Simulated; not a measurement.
Relaxed sheet of PbS₂ (a trial structure of the 1H type):

```
CELL_PARAMETERS angstrom
3.72603 0.00000 0.00000
-1.86301 3.22683 0.00000
0.00000 0.00000 32.00000
ATOMIC_POSITIONS crystal
Pb 0.00000 0.00000 0.50000
S 0.33333 0.66667 0.55246
S 0.33333 0.66667 0.44754
```

Method: DFT PBE+D3(BJ), scalar-relativistic, plane waves, PAW. Settings: cutoff 420 eV, Γ-centred mesh 12×12×1 on the computed 3-atom cell, Gaussian smearing of 0.01 eV; no spin polarisation. The sheet is isolated along c (Coulomb cut-off).

Atoms relax at each strain; stress is positive in compression. Unstrained: gap 0.14 eV, thickness 3.357 Å.

Question: How does it respond to strain along x (y held) of -2, +2, +5 %?

Answer:
| strain (%) | ΔE (meV/cell) | σxx (N/m) | σyy (N/m) | gap | thickness (Å) |
| --- | --- | --- | --- | --- | --- |
| -2 | 11.2 | 1.52 | 0.40 | 0.04 eV | 3.366 |
| +2 | 10.3 | -1.34 | -0.37 | 0.07 eV | 3.350 |
| +5 | 59.4 | -2.95 | -0.96 | none (metal or semimetal) | 3.344 |

Spin-orbit coupling is left out, which matters for the bands of heavy elements. The smearing is narrow for a metal on this mesh. Gaps are read on the k points sampled, so a band crossing between them can be missed.

Wall-clock times with 3 atoms in the input, where recorded: PBE+D3(BJ) cell relaxation, 58 s; PBE+D3(BJ) relaxation (3 runs), 1.8 to 2 min each. They ran on one thread (processor not recorded). Each time covers all that its run computed. The program was a development build.
